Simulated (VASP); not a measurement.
# AlAs (Imm2) in VASP: further runs, part 3 of 3

VASP 6.6.1. Earlier steps stand in the parts before.

## 6. Band structure, LDA

This run uses another cell than the first one, of 23.03 Å³/atom, 0.974 times its volume.

INCAR

```
SYSTEM = AlAs
  PREC = Accurate
  ENCUT = 220
  EDIFF = 1E-6
  ISMEAR = 0
  SIGMA = 0.02
  LREAL = .False.
  LASPH = .True.
  NELM = 80
  ALGO = Normal
  ISIF = 2
  LWAVE = .False.
  LCHARG = .False.
```

KPOINTS

```
regular mesh
0
Gamma
  3 2 3
  0 0 0
```

POSCAR

```
AlAs                                    
1.0
    4.0396952780      0.0000000000      0.0000000000
    0.0000000000      5.7129918500      0.0000000000
    0.0000000000      0.0000000000      3.9920438273
  Al              As            
     2     2
Direct
     0.0000000000000000    0.9992331618483512    0.0000000000000000
     0.5000000000000000    0.4992331618483511    0.5000000000000000
     0.0000000000000000    0.2507668381516489    0.5000000000000000
     0.5000000000000000    0.7507668381516488    1.0000000000000000
```

KPOINTS_OPT

```
path GXSYGZURTZ,YT,UX,SR
10
line-mode
reciprocal
 0.0000000000  0.0000000000  0.0000000000  G
 0.0000000000  0.0000000000  0.5000000000  X

 0.0000000000  0.0000000000  0.5000000000  X
 0.5000000000  0.0000000000  0.5000000000  S

 0.5000000000  0.0000000000  0.5000000000  S
 0.5000000000  0.0000000000  0.0000000000  Y

 0.5000000000  0.0000000000  0.0000000000  Y
 0.0000000000  0.0000000000  0.0000000000  G

 0.0000000000  0.0000000000  0.0000000000  G
 0.0000000000  0.5000000000  0.0000000000  Z

 0.0000000000  0.5000000000  0.0000000000  Z
 0.0000000000  0.5000000000  0.5000000000  U

 0.0000000000  0.5000000000  0.5000000000  U
 0.5000000000  0.5000000000  0.5000000000  R

 0.5000000000  0.5000000000  0.5000000000  R
 0.5000000000  0.5000000000  0.0000000000  T

 0.5000000000  0.5000000000  0.0000000000  T
 0.0000000000  0.5000000000  0.0000000000  Z

 0.5000000000  0.0000000000  0.0000000000  Y
 0.5000000000  0.5000000000  0.0000000000  T

 0.0000000000  0.5000000000  0.5000000000  U
 0.0000000000  0.0000000000  0.5000000000  X

 0.5000000000  0.0000000000  0.5000000000  S
 0.5000000000  0.5000000000  0.5000000000  R
```

Potentials or basis: VASP PAW LDA potentials, release 64 (Al, As).

On the command line:

```
$ cat potpaw_LDA.64/Al/POTCAR potpaw_LDA.64/As/POTCAR > POTCAR
$ mpirun -np 1 vasp_std > vasp.out
```

OUTCAR:

```text
SYSTEM = AlAs
   PREC = Accurate
   ENCUT = 220
   EDIFF = 1E-6
   ISMEAR = 0
   LREAL = .False.
   LASPH = .True.
   NELM = 80
   ISIF = 2

 ion  position               nearest neighbor table
   1  0.000  0.999  0.000-   3 2.46   3 2.46   4 2.47   4 2.47
   2  0.500  0.499  0.500-   4 2.46   4 2.46   3 2.47   3 2.47
   3  0.000  0.251  0.500-   1 2.46   1 2.46   2 2.47   2 2.47
   4  0.500  0.751  0.000-   2 2.46   2 2.46   1 2.47   1 2.47

  LATTYP: Found a simple orthorhombic cell.
 ALAT       =     3.9920438273
 B/A-ratio  =     1.0119366051
 C/A-ratio  =     1.4310944712

  Lattice vectors:

 A1 = (   0.0000000000,   0.0000000000,   3.9920438273)
 A2 = (   4.0396952780,   0.0000000000,   0.0000000000)
 A3 = (   0.0000000000,   5.7129918500,   0.0000000000)

Analysis of symmetry for initial positions (statically):
=====================================================================
 Subroutine PRICEL returns following result:

  LATTYP: Found a body centered orthorhombic cell.
 ALAT       =     3.9920438273
 B/A-ratio  =     1.0119366051
 C/A-ratio  =     1.4310944712

[... 188 lines left out ...]
      6       3.6619      2.00000
      7       3.6669      2.00000
      8       3.7532      2.00000
      9       5.0320      0.00000
     10       5.4283      0.00000
     11       5.9042      0.00000
     12       7.8113      0.00000
[... 91 lines left out ...]
 k-point     8 :       0.3333    0.5000    0.3333
  band No.  band energies     occupation
      1      -6.5050      2.00000
      2      -6.5050      2.00000
      3      -1.1881      2.00000
      4      -1.1881      2.00000
      5       0.4491      2.00000
      6       0.4491      2.00000
      7       2.2126      2.00000
      8       2.2126      2.00000
      9       6.9593      0.00000
     10       6.9593      0.00000
     11       8.9167      0.00000
     12       8.9167      0.00000

------------------------ aborting loop because EDIFF is reached ----------------------------------------

  FORCE on cell =-STRESS in cart. coord.  units (eV):
  Direction    XX          YY          ZZ          XY          YZ          ZX
  --------------------------------------------------------------------------------------
  -------------------------------------------------------------------------------------
  Total       -0.8261630     -2.2769062     -0.0215402      0.0000000      0.0000000      0.0000000
  in kB      -14.3670898    -39.5957176     -0.3745862      0.0000000      0.0000000      0.0000000
  external PRESSURE =     -18.1124645 kB  Pullay stress =       0.0000000 kB

 VOLUME and BASIS-vectors are now :
 -----------------------------------------------------------------------------
  energy-cutoff  :      220.00
  volume of cell :       92.13
      direct lattice vectors                 reciprocal lattice vectors
     4.039695278  0.000000000  0.000000000     0.247543424  0.000000000  0.000000000
     0.000000000  5.712991850  0.000000000     0.000000000  0.175039634  0.000000000
     0.000000000  0.000000000  3.992043827     0.000000000  0.000000000  0.250498252

 POSITION                                       TOTAL-FORCE (eV/Angst)
 -----------------------------------------------------------------------------------
      0.00000      5.70861      0.00000        -0.000000     -0.005823      0.000000
      2.01985      2.85211      1.99602        -0.000000     -0.005823      0.000000
      0.00000      1.43263      1.99602        -0.000000      0.005823      0.000000
      2.01985      4.28912      0.00000         0.000000      0.005823      0.000000
 -----------------------------------------------------------------------------------
    total drift:                                0.000000      0.000119     -0.000001

  FREE ENERGIE OF THE ION-ELECTRON SYSTEM (eV)
  ---------------------------------------------------
  free  energy   TOTEN  =       -20.6821771141 eV

  energy  without entropy=      -20.6821771141  energy(sigma->0) =      -20.68217711
```

stdout:

```text
POSCAR found type information on POSCAR AlAs
 POSCAR found :  2 types and       4 ions
 scaLAPACK will be used
 LDA part: xc-table for (Slater(with rela. corr.)+CA(PZ))
 , standard interpolation
 POSCAR, INCAR and KPOINTS ok, starting setup
 FFT: planning ... GRIDC
 FFT: planning ... GRID_SOFT
 FFT: planning ... GRID
 WAVECAR not read
 entering main loop
 Start KPOINTS_OPT (optional k-point list driver)
k-point batch [1-8\120]
k-point batch [9-16\120]
k-point batch [17-24\120]
k-point batch [25-32\120]
k-point batch [33-40\120]
k-point batch [41-48\120]
k-point batch [49-56\120]
k-point batch [57-64\120]
k-point batch [65-72\120]
k-point batch [73-80\120]
k-point batch [81-88\120]
k-point batch [89-96\120]
k-point batch [97-104\120]
k-point batch [105-112\120]
k-point batch [113-120\120]
```

Wall time 12 s (1 thread of AMD EPYC 7R13 (Zen 3), shared host); peak memory 0.09 GiB.

The run converged, but a check on its numbers failed (symmetry, net force, bounds or a known fault of this set-up), so they aren't taken as properties of the crystal.

Caveat: the k mesh is coarse (spacing up to 0.55 Å⁻¹), so the values aren't converged; the cutoff lies under the usual one of these potentials, so the numbers hold a large basis-set error.

## 7. Band structure, LDA

This run uses another cell than the first one, of 22.81 Å³/atom, 0.965 times its volume.

INCAR

```
SYSTEM = AlAs
ALGO = Normal ; EDIFF = 1E-6
ENCUT = 520 ; ISIF = 2
ISMEAR = 0 ; LASPH = .TRUE.
LCHARG = .FALSE. ; LREAL = .FALSE.
LWAVE = .FALSE. ; NBANDS = 16
NELM = 80 ; PREC = Accurate
SIGMA = 0.02
```

KPOINTS

```
k-points
0
G
  8 5 8
  0 0 0
```

POSCAR

```
AlAs                                    
1.0
    4.0396952780      0.0000000000      0.0000000000
    0.0000000000      5.7129918500      0.0000000000
    0.0000000000      0.0000000000      3.9535893956
  Al              As            
     2     2
Direct
     0.0000000000000000    0.9985325397754993    0.0000000000000000
     0.5000000000000000    0.4985325397754993    0.5000000000000000
     0.0000000000000000    0.2514674602245007    0.5000000000000000
     0.5000000000000000    0.7514674602245007    0.0000000000000000
```

Edit KPOINTS_OPT of step 6 so:

```diff
@@ -1,3 +1,3 @@
 path GXSYGZURTZ,YT,UX,SR
-10
+15
 line-mode
```

On the command line:

```
$ cat potpaw_LDA.64/Al/POTCAR potpaw_LDA.64/As/POTCAR > POTCAR
$ mpirun -np 1 vasp_std > vasp.out
```

It took 83 s on 1 thread of Intel Xeon 6975P-C (Granite Rapids), shared host; peak memory 0.28 GiB.

The run converged. Its results:

```
Free energy             : -21.0155 eV
Pressure                : -1.3 GPa
Largest force           : 0.008 eV/Å
Band gap on the k mesh  : 1.22 eV
Band gap along the path : 1.22 eV
```

Forces on the atoms (eV/Å):
```
Al   0.000 -0.008  0.000
Al   0.000 -0.008  0.000
As   0.000  0.008  0.000
As   0.000  0.008  0.000
```

Stress tensor (GPa, compression positive):
```
-2.29  0.00  0.00
 0.00 -1.77  0.00
 0.00  0.00  0.06
```

Levels at the corners of the path, in eV from the valence-band top:
```csv
point,band 6,band 7,band 8,band 9,band 10,band 11
Γ,-0.18,-0.15,0.00,1.25,1.71,2.18
X,-3.00,-1.04,-1.04,3.13,3.13,5.39
X,-3.00,-1.04,-1.04,3.13,3.13,5.39
S,-2.30,-2.29,-2.29,1.22,1.22,2.06
S,-2.30,-2.29,-2.29,1.22,1.22,2.06
Y,-3.04,-0.87,-0.87,3.37,3.37,5.60
Y,-3.04,-0.87,-0.87,3.37,3.37,5.60
Γ,-0.18,-0.15,0.00,1.25,1.71,2.18
Γ,-0.18,-0.15,0.00,1.25,1.71,2.18
Z,-1.52,-1.29,-1.29,2.41,2.41,3.58
Z,-1.52,-1.29,-1.29,2.41,2.41,3.58
U,-0.99,-0.97,-0.97,1.80,1.80,4.47
U,-0.99,-0.97,-0.97,1.80,1.80,4.47
R,-3.28,-2.93,-2.93,4.07,4.07,5.34
R,-3.28,-2.93,-2.93,4.07,4.07,5.34
T,-0.96,-0.80,-0.80,1.97,1.97,4.50
T,-0.96,-0.80,-0.80,1.97,1.97,4.50
Z,-1.52,-1.29,-1.29,2.41,2.41,3.58
Y,-3.04,-0.87,-0.87,3.37,3.37,5.60
T,-0.96,-0.80,-0.80,1.97,1.97,4.50
U,-0.99,-0.97,-0.97,1.80,1.80,4.47
X,-3.00,-1.04,-1.04,3.13,3.13,5.39
S,-2.30,-2.29,-2.29,1.22,1.22,2.06
R,-3.28,-2.93,-2.93,4.07,4.07,5.34
```

## 8. Overview

```tsv
level	potentials or basis	spin	cell	k mesh	grid for exact exchange (PRECFOCK)	screening parameter	exchange at q = 0	gap on the mesh (eV)	pressure (GPa)	largest force (eV/Å)
PBE	VASP PAW PBE potentials, release 64 (Al, As)	off	Imm2, 23.64 Å³/atom	8 × 6 × 8	-	-	-	1.37	-0.2	0.24
PBE	VASP PAW PBE potentials, release 64 (Al, As)	non-collinear, zero start, SOC	Imm2, 23.64 Å³/atom	8 × 6 × 8	-	-	-	-	-0.2	0.24
HSE06	VASP PAW PBE potentials, release 64 (Al, As)	off	Imm2, 23.64 Å³/atom	5 × 4 × 5	Fast	0.2 1/A	-	2.03	-2.3	0.22
PBE0	VASP PAW PBE potentials, release 64 (Al, As)	off	Imm2, 23.64 Å³/atom	5 × 3 × 5	Fast	-	truncated	2.66	-2.5	0.22
LDA	VASP PAW LDA potentials, release 64 (Al, As)	off	Imm2, 22.81 Å³/atom	8 × 5 × 8	-	-	-	1.22	-1.3	0.01
```

Alike in all rows: task band structure; cutoff (eV) 520; smearing gaussian 0.02 eV.

Caveats: the PAW data sets were made with another functional, which shifts forces and pressure a little (some runs).

Total energies depend on the potentials used, so only differences within one code and one set of settings carry meaning.
